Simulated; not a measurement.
**ZnW3: rattling a relaxed structure**

Level of theory: DFT PBE, scalar-relativistic, plane waves, PAW. Plane waves to 420 eV, a k mesh through Γ of 8×8×8 on the computed 8-atom cell and Gaussian smearing (0.10 eV); no spin polarisation.

The cell below (8 atoms, Pm-3n (No. 223)) is relaxed within its symmetry. It is a trial structure, and others of ZnW3 can lie lower.

```
Zn W
1.0
     4.98530    0.00000    0.00000
     0.00000    4.98530    0.00000
     0.00000    0.00000    4.98530
Zn W
2 6
Direct
  0.00000 0.00000 0.00000
  0.50000 0.50000 0.50000
  0.00000 0.50000 0.25000
  0.00000 0.50000 0.75000
  0.25000 0.00000 0.50000
  0.75000 0.00000 0.50000
  0.50000 0.75000 0.00000
  0.50000 0.25000 0.00000
```

For the test it was strained at random by about 1.5 %, the atoms were moved at random (σ = 0.10 Å), and all was relaxed without symmetry on a coarse k mesh with 0.1 eV smearing.

For metals, differences of a few meV/atom aren't resolved. Spin–orbit coupling is left out.

**Question.** Does it come back?

**Answer.** It returns to Pm-3n (No. 223), within 1 meV/atom of the start's energy. No instability shows in this cell, though one random start can't exclude a very soft mode.

Cost: 3 runs of about 14 core-minutes in all, on Arm Neoverse V1 (shared hosts).